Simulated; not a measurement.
## Calculated electric field gradients for Sr3Ti2O7

The cell is an entry of the Crystallography Open Database (COD), ions relaxed with PBE at fixed cell.

```
Sr Ti O
1.0
    -1.94950    1.94950   10.20000
     1.94950   -1.94950   10.20000
     1.94950    1.94950  -10.20000
Sr Ti O
3 2 7
Direct
  0.50000 0.50000 0.00000
  0.31530 0.31530 0.00000
  0.68470 0.68470 0.00000
  0.09785 0.09785 0.00000
  0.90215 0.90215 0.00000
  0.00000 0.00000 0.00000
  0.19418 0.19418 0.00000
  0.80582 0.80582 0.00000
  0.59633 0.09633 0.50000
  0.09633 0.59633 0.50000
  0.40367 0.90367 0.50000
  0.90367 0.40367 0.50000
```

Atom numbers follow the list; atoms alike are taken as one site, whose name carries the number of the first.

Method: Kohn–Sham DFT, PBE, plane waves and PAW, with spin–orbit coupling, 420 eV cutoff, Γ-centred 11×11×11 k-points, Fermi–Dirac smearing 0.02 eV.

C_Q = eQV_zz/h, which is 24.18 MHz for Q = 1 b and V_zz = 10²¹ V/m²; η = (V_xx − V_yy)/V_zz. Directions are in the Cartesian axes of the cell vectors above, for the atom listed; none is given where the gradient is under 0.02 or η is above 0.95.

Task: What field gradients does the calculation give at each kind of site?

Result: 

```json
{"site": "Sr1", "first atom": "1", "first shell": "12 O at 2.76–2.77 Å", "V_zz (10²¹ V/m²)": "1.36", "η": "0.00", "direction of V_zz (x, y, z)": "0.00 0.00 1.00"}
{"site": "Sr2", "first atom": "2", "first shell": "9 O at 2.47–2.76 Å", "V_zz (10²¹ V/m²)": "-4.60", "η": "0.00", "direction of V_zz (x, y, z)": "0.00 0.00 1.00"}
{"site": "Ti", "first atom": "4", "first shell": "6 O at 1.95–2.00 Å", "V_zz (10²¹ V/m²)": "0.048", "η": "0.00", "direction of V_zz (x, y, z)": "0.00 0.00 1.00"}
{"site": "O6", "first atom": "6", "first shell": "2 Ti at 2.00 Å, angle 180°; also 4 Sr at 2.76 Å", "V_zz (10²¹ V/m²)": "1.55", "η": "0.00", "direction of V_zz (x, y, z)": "0.00 0.00 1.00"}
{"site": "O7", "first atom": "7", "first shell": "1 Ti at 1.97 Å; also 5 Sr at 2.47–2.76 Å", "V_zz (10²¹ V/m²)": "-0.59", "η": "0.00", "direction of V_zz (x, y, z)": "0.00 0.00 1.00"}
{"site": "O9", "first atom": "9", "first shell": "2 Ti at 1.95 Å, angle 178°; also 4 Sr at 2.66–2.77 Å", "V_zz (10²¹ V/m²)": "1.22", "η": "0.51", "direction of V_zz (x, y, z)": "0.00 1.00 0.00"}
```

An axis of threefold or higher order runs through Sr1, Sr2, Ti, O6 and O7, so V_zz lies along it and η is zero. At O9 V_zz points along the line of its two bonds (within 1°).

Run time: the run behind this (12 atoms in its input) took 4.7 min on 4 threads of Arm Neoverse V1, with a peak memory of 3.4 GiB. The command was `dft run input.yaml --threads 4 --pin off --max-ram 8192MiB --backend cpu --events-out ev --progress --plain --runs-dir out`. The host was shared, so the time is rough. The program was a development build.
